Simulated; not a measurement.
Is this ZnPt structure a true minimum?

The cell was reached from a generator's guess, though it ends in a space group that the part of the Crystallography Open Database at hand lists for this formula.

These are results of DFT PBE, scalar-relativistic, plane waves, PAW, not measurements. Settings: cutoff 420 eV, Γ-centred mesh 16×16×12 on the computed 2-atom cell, Gaussian smearing of 0.10 eV; no spin polarisation.

The cell below (2 atoms, space group P4/mmm (No. 123)) is relaxed within its symmetry.

```
Zn Pt
1.0
     2.87205    0.00000    0.00000
     0.00000    2.87205    0.00000
     0.00000    0.00000    3.53900
Zn Pt
1 1
Cartesian
  0.0000 0.0000 1.7695
  1.4360 1.4360 0.0000
```

For the test a repeat of it with 8 atoms (edges 2.87, 5.74, 7.08 Å) was strained at random (σ = 1.5 % a component), the atoms were moved at random (σ = 0.10 Å), and all was relaxed again on a coarse 8×4×4 mesh (in the run’s order of axes) with 0.20 eV smearing, with no symmetry imposed.

These runs have no spin–orbit coupling, which can matter for Pt.

Task: Does it come back?

Result: It returns, within 1 meV/atom of the unmoved cell on that mesh and with the same symmetry when read at 0.1 Å. No instability shows in this cell; modes of other wave vectors, which need another repeat, aren't tested.

Wall-clock times, where recorded: PBE single point (8 atoms), 19 s; PBE cell relaxation (2 runs, 2 to 8 atoms), 39 s to 4.9 min each. They ran on one thread of Intel Xeon at 2.7 GHz. Launch command: `dft run input.yaml --threads 1 --pin off --max-ram 2560MiB --backend cpu --events-out ev --progress --plain --runs-dir out`. This isn't a like-for-like benchmark. The hosts were shared, and the program was a development build.
